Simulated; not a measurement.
Theory: DFT PBE, scalar-relativistic, plane waves, PAW. All cells share a 420 eV cutoff and Γ-centred k meshes spaced at most about 0.3 Å⁻¹ (about 0.25 or finer for metals, 2π included). Spin is collinear in cells that carry moments; the others ran without spin or lost their moments.

All energies are static (0 K, no zero-point motion).

Compare these two cells of VSb3O, each relaxed at this level.

A. (parallel moments up to 1.2 μB)

```
V Sb O
1.0
     3.94176    0.00000    0.00000
    -1.97088    3.41366    0.00000
     0.00000    0.00000    8.05108
V Sb O
1 3 1
Direct
  0.00000 0.00000 0.00000
  0.33333 0.66667 0.81224
  0.33333 0.66667 0.18776
  0.00000 0.00000 0.50000
  0.66667 0.33333 0.50000
```

B. (no moments)

```
V Sb O
1.0
     5.04599    0.00000    0.00000
     0.00000    5.04599    0.00000
     0.00000    0.00000    5.07567
V Sb O
1 3 1
Direct
  0.50000 0.50000 0.50000
  0.50000 0.50000 0.00000
  0.50000 0.00000 0.50000
  0.00000 0.50000 0.50000
  0.00000 0.00000 0.50000
```

Task: Which is lower in energy, and by how much?

Result: A is lower, by 58 meV/atom. A has space group P-6m2 (No. 187), 21.7 Å³/atom and no gap on its mesh; B has space group P4/mmm (No. 123), 25.8 Å³/atom and no gap. Counting Sb or V atoms around O (for each partner element, those within 1.25 times its shortest distance or 1.15 times the sum of covalent radii, where it is the nearest in units of that sum or under 1.3; the shortest distance is added where it is long for a bond), A has O 3 and B has O 4 from 2.5 Å. A holds Sb–Sb pairs (shortest 3.02 Å); in B the shortest Sb–Sb distance is 3.57 Å. Their magnetic states differ too, which can make part of the margin. The denser one is the lower, and pressure would at first widen the difference. In A, V has 6 Sb at 2.73 Å; Sb on a site of symmetry 3m has 3 V at 2.73 Å, 1 Sb at 3.02 Å, 3 O at 3.39 Å and 3 Sb at 3.39 Å; O is surrounded by 3 Sb at 2.28 Å and 6 Sb at 3.39 Å; 1 more site not described. In B, around V lie 6 Sb at 2.52–2.54 Å; Sb on a site of symmetry 4/mmm has 2 V at 2.54 Å; O is surrounded by 4 Sb at 2.52 Å; 1 more site not described. Both come from invented guesses.

These runs have no spin–orbit coupling, which can matter for Sb. No Hubbard U is applied to the 3d shell of V. Another magnetic order may lie lower. Cells relaxed within their symmetry can be saddle points.
